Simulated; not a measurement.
# WSe2: the cell at several levels of theory, part 2 of 2

The system is a WSe2 bilayer, stacking AB, a generated structure that needn't be the ground state.

Plane waves.

### 3 Relaxation with r2SCAN+rVV10

Start: the result of step 2.

File input.yaml:

```yaml
crystal:
  lattice:
    - [3.2846136882, 0.0, 0.0]
    - [-1.6423068441, 2.8445588956, 0.0]
    - [0.0, 0.0, 44.8155508752]
  atoms:
    - { symbol: W, position: [0.3333333333, 0.6666666667, 0.241023536] }
    - { symbol: Se, position: [0.6666666667, 0.3333333333, 0.2785416559] }
    - { symbol: Se, position: [0.6666666667, 0.3333333333, 0.2034291195] }
    - { symbol: W, position: [0.6666666667, 0.3333333333, 0.3837790777] }
    - { symbol: Se, position: [0.0, 0.0, 0.4213537013] }
    - { symbol: Se, position: [0.0, 0.0, 0.3462222898] }
  periodic: [true, true, false]
kpoints:
  mp_grid: { grid: [12, 12, 1] }
hamiltonian:
  xc: r2scan
  dispersion: rvv10
scf:
  occupations: { method: fermi_dirac, width: 0.02 }
relax:
  f_tol: 0.005
  cell: {}
```

The log of the run (excerpt; [...] marks lines left out):

```text
[...]
Pseudopotentials: kind: paw
Pseudopotential: W, paw, valence charge 14, recommended cutoff 500 eV (meta_gga), W.paw
Pseudopotential: Se, paw, valence charge 16, recommended cutoff 500 eV (meta_gga), Se.paw
Functional definition: r2SCAN+rVV10
[...]
Crystal: 6 atoms, lattice volume = 418.724 Å³
Basis set: ecut = 500 eV, 10465 PW (Γ), exchange–correlation on 108×108×1500 points (64 copies of the dense FFT grid, shifted against one another)
Bands: 56, of which v1, the nominal top of the filled ones, is band 46 counted from 1 (45 counted from 0)
Symmetry: 6 space group operations
Space group: P3m1 (ITA 156), of the structure as read, at distance tolerance 7.5e-5 Å
k-points: 19 of 144 (time reversal used)
[...]
rVV10 density: all electrons in the spheres
[...]
--- Relaxed structure (5 steps of the walk, 4 accepted, 1 SCFs on fresh bases) ---
  F+E_penalty+E_count = -42699.76838376 eV   max|allowed force component| = 6.552e-4 eV/Å   (the final SCF, on the basis selected at the relaxed cell)
  cell:  # Å, volume = 422.7433 Å³
    - [3.3003401616260937, 1.1639928595570503e-18, -2.1378081335211075e-128]
    - [-1.6501700808130468, 2.8581784210982377, 2.4901600281325556e-129]
    - [-2.91684375284093e-127, -1.2917199675014491e-127, 44.8155508752]
  atoms:
    - { symbol: W, position: [0.33333333333333337, 0.6666666666666666, 0.2388126494206911] }
    - { symbol: Se, position: [0.6666666666666666, 0.33333333333333326, 0.27595325876543364] }
    - { symbol: Se, position: [0.6666666666666666, 0.33333333333333326, 0.2016737729322234] }
    - { symbol: W, position: [0.6666666666666666, 0.33333333333333326, 0.3859802805883408] }
    - { symbol: Se, position: [1.7475732792751823e-17, -8.635067969181116e-17, 0.4231086184646599] }
    - { symbol: Se, position: [1.7475732792751823e-17, -8.635067969181116e-17, 0.34882080002865123] }
```

Wall time 91 s (1 × NVIDIA H100 80GB HBM3 with 2 threads of AMD EPYC 7R13 (Zen 3), shared host); peak host memory 1.6 GiB.

Step by step:

| step | energy change (meV/atom) | largest force (eV/Å) | area (Å²/atom) |
| --- | --- | --- | --- |
| 1 | 0.0 | 0.3289 | 1.557 |
| 2* | 5.7 | 0.6476 | 1.603 |
| 3 | -4.0 | 0.0325 | 1.572 |
| 4 | -4.1 | 0.0087 | 1.572 |
| 5 | -4.1 | 0.0006 | 1.572 |
| 6 | -4.1 | 0.0007 | 1.572 |

A star marks a trial step that the optimiser took back.

The table lists every geometry solved, with passes on a fresh basis, whose energies don't compare exactly with the rows above.

|  | before | after | change |
| --- | --- | --- | --- |
| a (Å) | 3.285 | 3.300 | +0.48 % |
| area (Å²/atom) | 1.557 | 1.572 | +0.96 % |
| shortest distance (Å) | 2.534 | 2.530 | -0.19 % |
| thickness (Å) | 9.766 | 9.924 | +0.157 Å |

### 4 Relaxation with PBE-D4

input.yaml, as its differences from that of step 3:

```diff
@@ -16,4 +16,4 @@
 hamiltonian:
-  xc: r2scan
-  dispersion: rvv10
+  xc: pbe
+  dispersion: d4
 scf:
```

The log of the run (excerpt; [...] marks lines left out):

```text
[...]
[... 4 set-up lines as earlier in the session ...]
[...]
Crystal: 6 atoms, lattice volume = 418.724 Å³
Basis set: ecut = 420 eV, 8321 PW (Γ), exchange–correlation on 48×48×600 points (8 copies of the dense FFT grid, shifted against one another)
Bands: 56, of which v1, the nominal top of the filled ones, is band 46 counted from 1 (45 counted from 0)
[... 2 set-up lines as earlier in the session ...]
k-points: 19 of 144 (time reversal used)
[...]
SCF iter   1: F=—  HF=-42651.830700 eV  |F-HF|=—  |Δ(HF+E_count)|=         —  Δρ=2.53e-3  dr2=4.61e-2  ethr=1.77e-3  ⟨swp⟩=15.6  Hψ=6175  notcnv=0
[...]
--- Relaxed structure (5 steps of the walk, 3 accepted, 1 SCFs on fresh bases) ---
  F+E_penalty+E_count = -42651.84205868 eV   max|allowed force component| = 2.635e-4 eV/Å   (the final SCF, on the basis selected at the relaxed cell)
  cell:  # Å, volume = 418.1036 Å³
    - [3.2821788774305984, -1.802121984829529e-19, 1.737706563952124e-128]
    - [-1.6410894387152992, 2.8424502876195894, -9.724305516047703e-128]
    - [2.3709417397463496e-127, -1.3951617269477571e-126, 44.8155508752]
  atoms:
    - { symbol: W, position: [0.33333333333333337, 0.6666666666666666, 0.24084310487739513] }
    - { symbol: Se, position: [0.6666666666666666, 0.33333333333333326, 0.27838215196197114] }
    - { symbol: Se, position: [0.6666666666666666, 0.33333333333333326, 0.20323688426474604] }
    - { symbol: W, position: [0.6666666666666666, 0.33333333333333326, 0.3839589910092499] }
    - { symbol: Se, position: [1.7475732792751804e-17, -8.635067969181118e-17, 0.4215461835373973] }
    - { symbol: Se, position: [1.7475732792751804e-17, -8.635067969181118e-17, 0.34638206454924064] }
```

Run time: 72 s. Hardware: 1 × NVIDIA H100 80GB HBM3 with 2 threads of AMD EPYC 7R13 (Zen 3), shared host; peak host memory 1.4 GiB.

The steps:

| step | energy change (meV/atom) | largest force (eV/Å) | area (Å²/atom) |
| --- | --- | --- | --- |
| 1 | 0.0 | 0.0077 | 1.557 |
| 2* | 0.0 | 0.0177 | 1.553 |
| 3 | 0.0 | 0.0082 | 1.554 |
| 4* | 0.1 | 0.0840 | 1.555 |
| 5 | 0.0 | 0.0003 | 1.555 |
| 6 | 0.0 | 0.0003 | 1.555 |

A star marks a trial step that the optimiser took back.

The table lists every geometry solved, with passes on a fresh basis, whose energies don't compare exactly with the rows above.

|  | before | after | change |
| --- | --- | --- | --- |
| a (Å) | 3.285 | 3.282 | -0.07 % |
| area (Å²/atom) | 1.557 | 1.555 | -0.15 % |
| shortest distance (Å) | 2.534 | 2.534 | -0.02 % |
| thickness (Å) | 9.766 | 9.784 | +0.017 Å |

### 5 All levels compared

What follows sums up all 2 parts.

| level | a (Å) | area (Å²/atom) | SCF geometries |
| --- | --- | --- | --- |
| PBE-D3(BJ) | 3.285 | 1.557 | 10 |
| r2SCAN+rVV10 | 3.300 | 1.572 | 6 |
| PBE-D4 | 3.282 | 1.555 | 6 |

From the start to the first minimum the area moved by -25.6 %. PBE-D4 gives the smallest cell and r2SCAN+rVV10 the largest; they differ by 1.1 % in area, a mean of 0.6 % in length.
